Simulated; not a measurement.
Method: DFT PBE, scalar-relativistic, plane waves, PAW. The screen uses 420 eV, coarse Γ-centred meshes (up to 0.6 Å⁻¹ on the start cell), Gaussian smearing of 0.2 eV, tolerances of 0.08 eV/Å and 0.8 GPa and 16 steps at most, with the symmetry of each start kept. No spin polarisation. Energies are free energies per atom, good to about 0.1 eV/atom between metallic cells, end volumes are rough, and groups of ends are read at 0.1 Å.

Two trial cells of Nb3C5, not yet relaxed:

Cell 1.

```
CELL_PARAMETERS angstrom
-3.01439 3.01439 3.01439
3.01439 -3.01439 3.01439
3.01439 3.01439 -3.01439
ATOMIC_POSITIONS crystal
Nb 0.00000 0.50000 0.50000
Nb 0.50000 0.00000 0.50000
Nb 0.50000 0.50000 0.00000
C 0.34089 0.34089 0.34089
C 0.00000 0.00000 0.65911
C 0.00000 0.65911 0.00000
C 0.65911 0.00000 0.00000
C 0.00000 0.00000 0.00000
```

Cell 2.

```
CELL_PARAMETERS angstrom
1.97500 -5.20000 0.00000
1.97500 5.20000 0.00000
0.00000 0.00000 10.44000
ATOMIC_POSITIONS crystal
Nb 0.13500 0.86500 0.94100
Nb 0.13500 0.86500 0.55900
Nb 0.80300 0.19700 0.75000
Nb 0.86500 0.13500 0.05900
Nb 0.86500 0.13500 0.44100
Nb 0.19700 0.80300 0.25000
C 0.95300 0.04700 0.88000
C 0.69100 0.30900 0.92600
C 0.95300 0.04700 0.62000
C 0.69100 0.30900 0.57400
C 0.04700 0.95300 0.12000
C 0.30900 0.69100 0.07400
C 0.04700 0.95300 0.38000
C 0.30900 0.69100 0.42600
C 0.23700 0.76300 0.75000
C 0.76300 0.23700 0.25000
```

Question: Which is lower as given, and which after relaxing?

Answer: As given, cell 2 is lower by 0.21 eV/atom. Relaxed, cell 2 is lower by 0.21 eV/atom, so the order holds. Cell 1 goes from I-43m at 13.7 Å³/atom to I-43m at 10.1 Å³/atom and gains 0.61 eV/atom. Cell 2 goes from Cmcm at 13.4 Å³/atom to Cmcm at 13.8 Å³/atom and gains 0.60 eV/atom. The closest pair in cell 1 goes from C–C at 1.78 Å to C–C at 1.61 Å. The closest pair in cell 2 goes from Nb–C at 2.00 Å to C–C at 1.30 Å. At the end: counting C atoms around Nb (those within 1.25 times the shortest such distance or 1.15 times the sum of covalent radii; a plus sign parts nearer from farther groups; a slash parts the counts of unlike sites), cell 1 has Nb 4+6 and cell 2 has Nb 4+1+1/6. Cell 1 holds C–C units of three or more atoms (shortest 1.61 Å); cell 2 holds C–C pairs (shortest 1.30 Å). The lowest end among all the guesses of this search lies 0.25 eV/atom under the better of the two.

Of two of the runs behind this (PBE cell relaxation; inputs of 8 to 16 atoms), the shorter needed 17 s of wall time and the longer 4.7 min, on one thread of Arm Neoverse V2. Launch command: `dft run input.yaml --threads 1 --pin off --max-ram 2560MiB --backend cpu --events-out ev --progress --plain --runs-dir out`. The hosts were shared, and the program was a development build.
